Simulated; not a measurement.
SnS under strain: Quadrupolar parameters

The cell is a structure deposited in the COD, relaxed with PBE at fixed cell and then changed (z compressed by 3 %, ions relaxed).

```xyz
8
Lattice="11.3200 0.0000 0.0000 0.0000 4.0500 0.0000 0.0000 0.0000 4.1147" Properties=species:S:1:pos:R:3 pbc="T T T"
Sn    1.3626    1.0125    0.3718
Sn    4.2974    3.0375    2.4292
Sn    7.0226    1.0125    1.6855
Sn    9.9574    3.0375    3.7429
S     9.6391    1.0125    1.9649
S     7.3409    3.0375    4.0223
S     3.9791    1.0125    0.0925
S     1.6809    3.0375    2.1499
```

Atom numbers follow the list; atoms alike are taken as one site, whose name carries the number of the first.

Level of theory: DFT, PBE, plane waves and PAW, scalar-relativistic, 420 eV cutoff, Γ-centred 4×11×10 k-points, Fermi–Dirac smearing 0.02 eV.

V_zz is the principal component of the electric field gradient with the largest magnitude, η = (V_xx − V_yy)/V_zz and C_Q = eQV_zz/h. ν_Q = 3|C_Q|/[2I(2I − 1)].

³³S: I = 3/2, Q = -69.40 mb. Quadrupole moments are those of Pyykkö's year-2017 table.

```csv
site,atoms (order as listed),first shell,C_Q (MHz),η,ν_Q (MHz)
S,"5, 6, 7, 8",3 Sn at 2.63–2.71 Å; also 2 Sn at 3.11 Å,3.88,0.14,1.94
```

Sn has no stable isotope with a ground-state quadrupole moment in the table, so these sites are left out.

Without spin–orbit coupling (the program notes it for Sn) the gradients can shift by some per cent, and by up to a factor of two, as the program warns.

The relaxation (5 steps) took 4.2 min of wall time (4 min of CPU time) and 1.1 GiB at its peak, on 1 thread of Intel Xeon Platinum 8488C (Sapphire Rapids) (x86_64; 16 cores open to the job, memory cap 3.0 GiB, no GPU), a shared host with a load of 0.6 a core.
